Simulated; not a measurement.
Polymorphs of Al4NiPt3

Theory: DFT PBE, scalar-relativistic, plane waves, PAW. All cells share a 420 eV cutoff and Γ-centred k meshes spaced at most about 0.3 Å⁻¹ (about 0.25 or finer for metals, 2π included). No spin polarisation.

The zero of energy is the elements' standard structures at the same level; no fitted shifts are applied.

These are static total energies at zero pressure. The comparison covers the computed candidates alone. For metals, differences of a few meV/atom aren't resolved. These runs have no spin–orbit coupling, which can matter for Pt.

Invented guesses were relaxed alike, and ends that match in structure were merged. ΔE counts from the first row. Coordination counts all near atoms (those within 1.25 times the shortest distance at each site; a plus sign parts nearer from farther groups; a slash parts the counts of unlike sites). The ends were matched against large subsets of the Crystallography Open Database and the Materials Project, so a missing match doesn't prove that a structure is unreported.

| # | reached from | type and space group | atoms | Å³/atom | coordination | ΔE (meV/atom) | gap on mesh (eV) | in databases |
| --- | --- | --- | --- | --- | --- | --- | --- | --- |
| 1 | Ni/Pt ordered on a cell of AlNi | P4/mmm (No. 123) | 8 | 14.2 | Al 8+6, Ni 8+6, Pt 8+6 | 0 | 0.00 | no match |
| 2 | Ni/Pt ordered on a cell of AlNi | P4/mmm (No. 123) | 8 | 14.1 | Al 14, Ni 8+6, Pt 8+6 | 3 | 0.00 | no match |
| 3 | Ni/Pt ordered on a cell of AlNi | P4/mmm (No. 123) | 8 | 14.1 | Al 8+6/9+5, Ni 8+6, Pt 14/8+6 | 4 | 0.00 | no match |
| 4 | Ni/Pt ordered on a cell of AlNi | Im-3m (No. 229) | 8 | 14.2 | Al 8+6, Ni 8+6, Pt 8+6 | 9 | 0.00 | no match |

The first two are tied within the noise. The first: Space group P4/mmm (No. 123), tetragonal, a = 4.287 Å, c = 6.162 Å. Around Al lie 2 Ni at 2.61 Å, 6 Pt at 2.61–2.67 Å and 6 Al at 2.97–3.19 Å; Ni is surrounded by 8 Al at 2.61 Å and 6 Pt at 3.03–3.08 Å; Pt on its first site is surrounded by 8 Al at 2.67 Å and 6 Pt at 3.03–3.08 Å; Pt on its second site has 8 Al at 2.61 Å, 4 Ni at 3.03 Å and 2 Pt at 3.08 Å; Pt on its third site is surrounded by 8 Al at 2.67 Å, 4 Pt at 3.03 Å and 2 Ni at 3.08 Å. Its energy over the elements is −0.85 eV/atom. It lies below the elements, which doesn't yet make it stable against other compounds or structures. An observed structure of this formula, if there is one, may be missing.

```cif
data_structure
_symmetry_space_group_name_H-M 'P4/mmm'
_symmetry_Int_Tables_number 123
_cell_length_a 4.2865
_cell_length_b 4.2865
_cell_length_c 6.1616
_cell_angle_alpha 90.000
_cell_angle_beta 90.000
_cell_angle_gamma 90.000
_cell_volume 113.21
loop_
_atom_site_label
_atom_site_type_symbol
_atom_site_symmetry_multiplicity
_atom_site_Wyckoff_symbol
_atom_site_fract_x
_atom_site_fract_y
_atom_site_fract_z
_atom_site_occupancy
Al1 Al 4 i 0.50000 0.00000 0.75863 1
Ni1 Ni 1 c 0.50000 0.50000 0.00000 1
Pt1 Pt 1 b 0.00000 0.00000 0.50000 1
Pt2 Pt 1 a 0.00000 0.00000 0.00000 1
Pt3 Pt 1 d 0.50000 0.50000 0.50000 1
```

The second: Space group P4/mmm (No. 123), tetragonal, a = 6.031 Å, c = 3.107 Å. Around Al lie 2 Ni at 2.57 Å, 6 Pt at 2.64–2.70 Å, 2 Al at 2.90 Å and 4 Al at 3.11–3.13 Å; Ni has 8 Al at 2.57 Å, 4 Pt at 3.02 Å and 2 Ni at 3.11 Å; Pt on a site of symmetry mmm is surrounded by 8 Al at 2.64 Å, 2 Ni at 3.02 Å and 4 Pt at 3.02–3.11 Å; around Pt on a site of symmetry 4/mmm lie 8 Al at 2.70 Å and 6 Pt at 3.02–3.11 Å. Counting all near atoms, the first has Al 8+6, Ni 8+6, Pt 8+6 and the second has Al 14, Ni 8+6, Pt 8+6. Shaken at random and relaxed again, row 4 came back. Cells without such a test can be saddle points.
